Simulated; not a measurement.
**YS (zincblende structure)**

Computed with an electronic-structure code (plane waves, PAW, 420 eV cutoff): PBE, scalar-relativistic, no spin polarisation, Γ-centred 6×6×6 mesh, 0.05 eV Gaussian smearing. The datasets are the program's generated set soft_2.

```
CELL_PARAMETERS angstrom
0.00000 6.12073 6.12073
6.12073 0.00000 6.12073
3.06037 3.06037 0.00000
ATOMIC_POSITIONS crystal
Y 0.00000 0.00000 0.00000
S 0.12500 0.12500 0.25000
Y 0.00000 0.50000 0.00000
S 0.12500 0.62500 0.25000
Y 0.50000 0.00000 0.00000
S 0.62500 0.12500 0.25000
Y 0.50000 0.50000 0.00000
S 0.62500 0.62500 0.25000
```

This is a trial structure; measured cells of the compound in the Crystallography Open Database are in space group Fm-3m (rock salt).

The cell above (space group F-43m at a tolerance of 0.05 Å) comes from a relaxation within its symmetry on a finer mesh. All atoms were then moved at random (spread 0.10 Å) and the cell was relaxed without symmetry.

Q: Is the structure a local minimum under this test?

A: It returns: the energy ends within 0.1 meV/atom of the undisturbed cell and space group F-43m is found again (tolerance 0.05 Å). The test covers only distortions that fit this cell.

The k-mesh is coarse, so small energy differences aren't converged.

Wall time of the runs with 8 atoms in the input, where recorded: PBE single point, 13 s; PBE cell relaxation, 3.6 min. They ran on 2 threads of Arm Neoverse V2. The times give a sense of scale, and aren't a controlled comparison. The hosts were shared, so the times are rough. The program was a development build.
